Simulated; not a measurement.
Computed with DFT PBE, scalar-relativistic, plane waves, PAW. Settings: cutoff 420 eV, Γ-centred meshes spaced at most about 0.3 Å⁻¹, and about 0.25 Å⁻¹ or finer for metals (2π included), Gaussian smearing. No spin polarisation.

Temperature and zero-point effects are left out.

Two forms of La₄TaRh were relaxed alike.

A.

```
CELL_PARAMETERS angstrom
-5.01428 5.01428 2.32545
5.01428 -5.01428 2.32545
5.01428 5.01428 -2.32545
ATOMIC_POSITIONS crystal
La 0.00000 0.71579 0.71579
La 0.00000 0.28421 0.28421
La 0.71579 0.00000 0.71579
La 0.28421 0.00000 0.28421
Ta 0.00000 0.00000 0.00000
Rh 0.50000 0.50000 0.00000
```

B.

```
CELL_PARAMETERS angstrom
5.39938 0.00000 0.00000
-2.69969 4.67600 0.00000
0.00000 0.00000 6.02647
ATOMIC_POSITIONS crystal
La 0.66667 0.33333 0.25512
La 0.66667 0.33333 0.74488
La 0.33333 0.66667 0.25512
La 0.33333 0.66667 0.74488
Ta 0.00000 0.00000 0.50000
Rh 0.00000 0.00000 0.00000
```

Task: Which form is favoured at zero pressure, and by what margin per atom?

Result: B is lower, by 0.36 eV/atom. A has space group I4/mmm (No. 139), 39.0 Å³/atom and no gap on its mesh; B has space group P6/mmm (No. 191), 25.4 Å³/atom and no gap. Counting all near atoms (those within 1.25 times the shortest distance at each site; a plus sign parts nearer from farther groups), A has La 1, Ta 2+4, Rh 2 and B has La 5+6, Ta 2+12, Rh 2+12. The denser one is the lower, and pressure would at first widen the difference. Even the lower one lies +0.30 eV/atom against the reference forms of the elements (uncorrected), so neither is stable at this level. In A, around La lie 1 Ta at 2.85 Å, 2 Rh at 3.68 Å, 6 La at 3.84–4.03 Å and 1 La at 4.33 Å; Ta is surrounded by 2 Rh at 2.33 Å and 4 La at 2.85 Å; Rh has 2 Ta at 2.33 Å and 8 La at 3.68 Å. In B, La is surrounded by 5 La at 2.95–3.12 Å, 3 Ta at 3.45 Å, 3 Rh at 3.48 Å and 6 La at 4.29–4.38 Å; Ta is surrounded by 2 Rh at 3.01 Å and 12 La at 3.45 Å; Rh is surrounded by 2 Ta at 3.01 Å and 12 La at 3.48 Å. Both come from invented guesses.

Spin–orbit coupling, which can matter for Ta, is left out. Cells relaxed within their symmetry can be saddle points.
